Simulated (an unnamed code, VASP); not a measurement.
## One calculation of MgSe, two programs

Contents of POSCAR:

```
MgSe
1.0
   -0.0751105944      2.7362693762      2.7362693762
    2.7362693762     -0.0751105944      2.7362693762
    2.6611587818      2.6611587818      0.0000000000
Mg Se
1 1
Direct
    0.0000000000      0.0000000000      0.0000000000
    0.5000000000      0.5000000000      0.5000000000
```

File INCAR.step1:

```
PREC = Accurate
ENCUT = 520
ISMEAR = 0
SIGMA = 0.01
LREAL = False
LASPH = True
NELM = 100
NBANDS = 11
GGA = PE
ALGO = Normal
EDIFF = 1E-4
LWAVE = True
LCHARG = False
```

Contents of INCAR.step2:

```
PREC = Accurate
ENCUT = 520
EDIFF = 1E-7
ISMEAR = 0
SIGMA = 0.01
LREAL = False
LASPH = True
NELM = 100
ALGO = Normal
ISIF = 2
LWAVE = False
LCHARG = False
METAGGA = R2SCAN
LMIXTAU = True
NBANDS = 11
ISTART = 1
```

The input KPOINTS:

```
Automatic mesh
0
Gamma
  8 8 8
```

Input for the unnamed code:

```yaml
crystal:
  lattice:
    - [-0.0751105944, 2.7362693762, 2.7362693762]
    - [2.7362693762, -0.0751105944, 2.7362693762]
    - [2.6611587818, 2.6611587818, 0.0]
  atoms:
    - { symbol: Mg, position: [0.0, 0.0, 0.0] }
    - { symbol: Se, position: [0.5, 0.5, 0.5] }
kpoints:
  mp_grid: { grid: [8, 8, 8] }
  band_path:
    path:
      - [0.0, 0.0, 0.0]
      - [0.5, 0.0, 0.5]
      - [0.625, 0.25, 0.625]
      - [0.375, 0.375, 0.75]
      - [0.5, 0.5, 0.5]
      - [0.5, 0.25, 0.75]
    npoints: 1
hamiltonian:
  xc: r2scan
scf:
  occupations: { method: fixed }
  n_extra_bands: 4
output:
  forces: true
  stress: true
  eigenvalues: true
```

Change from the starting cell: shear_xy strain -5.5%.

Alike in both runs: task single point; functional r2SCAN; k mesh 8 × 8 × 8; no spin polarisation.

|  | VASP | unnamed code |
| --- | --- | --- |
| version | VASP 6.6.1 | unnamed code |
| potentials or method | VASP PAW PBE potentials, release 64 (Mg, Se) | plane waves, PAW |
| plane-wave cutoff (eV) | 520 | 500 |
| occupations | gaussian, width 0.01 eV | fixed |
| valence electrons in the cell | 8 | 26 |

|  | VASP | unnamed code | unnamed code less VASP |
| --- | --- | --- | --- |
| gap on the k mesh at the Fermi level (eV) | 2.07 | 2.10 | +0.037 |
| pressure (GPa) | -0.2 | 0.0 | +0.29 |
| largest component of the traceless stress (GPa) | 2.69 | 2.68 | -0.013 |

The two sets of potentials don't hold the same shells in valence.

Caveats: the PAW data sets were made with another functional, which shifts forces and pressure a little (VASP). A k mesh can miss the band edges.
